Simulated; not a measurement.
All numbers below come from an electronic-structure code, DFT PBE, scalar-relativistic, plane waves, PAW. All cells share a 420 eV cutoff and Γ-centred k meshes spaced at most about 0.3 Å⁻¹ (2π included). No spin polarisation in the final relaxations.

All energies are static (0 K, no zero-point motion).

Compare these two cells of NaCl, each relaxed at this level.

A.

```
CELL_PARAMETERS angstrom
0.00000 3.12573 3.12573
3.12573 0.00000 3.12573
3.12573 3.12573 0.00000
ATOMIC_POSITIONS crystal
Na 0.25000 0.25000 0.25000
Cl 0.50000 0.50000 0.50000
```

B.

```
CELL_PARAMETERS angstrom
5.51668 0.00000 0.00000
0.00000 5.51668 0.00000
0.00000 0.00000 5.51668
ATOMIC_POSITIONS crystal
Na 0.00000 0.50000 0.00000
Na 0.00000 0.00000 0.50000
Na 0.50000 0.00000 0.00000
Cl 0.50000 0.00000 0.50000
Cl 0.50000 0.50000 0.00000
Cl 0.00000 0.50000 0.50000
```

Problem. Which is lower in energy, and by how much?

Solution. A is lower, by 267 meV/atom. A has the zinc blende type, space group F-43m (No. 216), 30.5 Å³/atom and a gap of 4.85 eV on its mesh; B has space group Pm-3m (No. 221), 28.0 Å³/atom and a gap of 2.38 eV. The lower one is the more open, so pressure narrows the difference. In A, Na is surrounded by 4 Cl at 2.71 Å; Cl is surrounded by 4 Na at 2.71 Å. In B, around Na lie 4 Cl at 2.76 Å; Cl has 4 Na at 2.76 Å. Both come from invented guesses. The part of the Crystallography Open Database at hand lists NaCl in space groups No. 221, 225; sharing a group (Pm-3m) doesn't make a cell the listed structure.

Kohn–Sham gaps at this level usually fall short of measured ones. Cells relaxed within their symmetry can be saddle points.

Run times: of two of the runs behind this (PBE cell relaxation; inputs of 2 to 6 atoms), the shorter needed 3.1 s of wall time and the longer 14 s, on one thread of Arm Neoverse V2. Launch command: `dft run input.yaml --threads 1 --pin off --max-ram 2048MiB --backend cpu --events-out ev --progress --plain --runs-dir out`. The hosts were shared, so the times are rough. The program was a development build.
